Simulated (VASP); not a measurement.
Write the native input for VASP 6.6.1 that does the following.

```yaml
Task: relaxation of cell and atoms
Functional: PBEsol
Potentials_or_basis: VASP PAW PBE potentials, release 64 (Tl_d, S)
Cutoff: 600 eV
k_mesh: 8 × 8 × 8
Occupations: fermi-dirac, width 0.05 eV
Spin: no spin polarisation
Further_INCAR_settings: ALGO = Fast; EDIFF = 1e-06; IBRION = 2; EDIFFG = -0.01; NSW = 60; ISIF = 3
```

The structure of TlS lies in POSCAR:

```
TlS
1.0
    0.0000000000      2.9286600000      2.9286600000
    2.9286600000      0.0000000000      2.9286600000
    2.9286600000      2.9286600000      0.0000000000
Tl S
1 1
Direct
    0.0000000000      0.0000000000      0.0000000000
    0.5000000000      0.5000000000      0.5000000000
```

The cell was built by a generator and needn't be a form met in nature.

These files were run (other wordings do the same):

INCAR

```
PREC = Accurate
ENCUT = 600
EDIFF = 1E-6
ISMEAR = -1
SIGMA = 0.05
LREAL = F
LASPH = T
NELM = 80
ALGO = Fast
ISIF = 3
LWAVE = F
LCHARG = F
GGA = PS
IBRION = 2
NSW = 60
EDIFFG = -0.01
```

KPOINTS

```
regular mesh
0
Gamma
  8 8 8
```

Potentials or basis: VASP PAW PBE potentials, release 64 (Tl_d, S).

Command:

```bash
$ cat potpaw_PBE.64/Tl_d/POTCAR potpaw_PBE.64/S/POTCAR > POTCAR
$ mpirun -np 1 vasp_std > vasp.out
```

It gave:

| Property | Result |
| --- | --- |
| Relaxed volume | 23.50 Å³/atom |
| Relaxed cell | a = 4.051 Å, b = 4.051 Å, c = 4.051 Å, α = 60.00°, β = 60.00°, γ = 60.00° |
| Space group after relaxing (to 0.05 Å) | Fm-3m (No. 225) |
| Energy gained by relaxing | 17.7 meV/atom |
| Ionic steps | 3 |
| Pressure after relaxing | 0.0 GPa |
| Band gap on the k mesh | none (metal or under the smearing width) |

Caveat: the PAW data sets were made with another functional, which shifts forces and pressure a little.

Wall time 62 s on 1 thread of Intel(R) Xeon(R) Platinum 8488C (Sapphire Rapids) (shared host), peak memory 0.23 GiB.
